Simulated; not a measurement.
**PtSeS: from a trial structure to a relaxed crystal**

Level of theory: DFT PBEsol, scalar-relativistic, plane waves, PAW. Cutoff 420 eV, Γ-centred k mesh, Gaussian smearing, no spin polarisation in the final step.

A relaxed cell is given with its space group left out.

```
CELL_PARAMETERS angstrom
6.12393 0.00000 0.00000
0.00000 6.12393 0.00000
0.00000 0.00000 6.12393
ATOMIC_POSITIONS crystal
Pt 0.55303 0.55303 0.55303
Pt 0.94697 0.44697 0.05303
Pt 0.05303 0.94697 0.44697
Pt 0.44697 0.05303 0.94697
Se 0.05923 0.05923 0.05923
Se 0.44077 0.94077 0.55923
Se 0.55923 0.44077 0.94077
Se 0.94077 0.55923 0.44077
S 0.34124 0.34124 0.34124
S 0.15876 0.65876 0.84124
S 0.84124 0.15876 0.65876
S 0.65876 0.84124 0.15876
```

The zero of energy is the elements' standard structures at the same level; no fitted shifts are applied.

Question: What space group does it have?

Answer: P2_13 (No. 198). Conventional cell: a = 6.124 Å. Around Pt lie 1 S at 2.25 Å and 3 Se at 2.47 Å; around Se lie 3 Pt at 2.47 Å and 4 S at 2.86–2.99 Å; S is coordinated by 1 Pt at 2.25 Å.

Question: How far does it lie from the elements in energy?

Answer: 0.20 eV/atom.

Question: Is it a metal?

Answer: Yes, bands cross the Fermi level on the 6×6×6 mesh.

The final run used a 6×6×6 mesh on its 12-atom cell and 0.10 eV smearing. For metals, differences of a few meV/atom aren't resolved. Spin–orbit coupling is left out. The cell came from a trial start, so PtSeS may not exist in this structure.

Cost: 3 runs of about 2 core-minutes in all, on AMD EPYC 9R45 (Zen 5) (shared hosts).